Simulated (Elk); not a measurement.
## A metal with nuclear charge 56.78 (Ba–La)

In a virtual crystal each site holds one averaged atom with a fractional nuclear charge, a model of a random alloy or of doping without local disorder.

Elk 11.2.3 (with local patches), all-electron APW+lo, PBE, scalar-relativistic bands, R·Kmax = 7.5, lmax = 8, energies extrapolated to zero smearing, Fermi–Dirac smearing of 0.082 eV, spheres of 2.60 bohr, meshes bcc 12×12×12, fcc 12×12×12, hcp 11×11×6; all structures at 45.23 Å³/atom, hcp at c/a = 1.62. For eight real non-magnetic metals such differences agreed with a second LAPW code within 2 meV/atom on the same meshes, but the meshes themselves leave up to 10 meV/atom. N(EF) comes from the interpolated density of states. The volume was set, not relaxed.

| structure | E − E(bcc, no spin) (meV/atom) | N(EF), interpolated DOS (states/eV/atom) |
| --- | --- | --- |
| bcc | 0.0 | ? |
| fcc | ? | 1.79 |
| hcp | -76.9 | 2.12 |

Question: Fill in "N(EF), interpolated DOS (states/eV/atom)" for the row "bcc".

Answer: 2.37.

Question: What belongs in the row "fcc", column "E − E(bcc, no spin) (meV/atom)"?

Answer: -86.4.

Time and hardware: 3 timed runs behind this took 16 to 39 s of wall time each, on one thread of Arm Neoverse V1. Launch command: `OMP_NUM_THREADS=1 elk`. The hosts were shared with other jobs, which can slow a run.
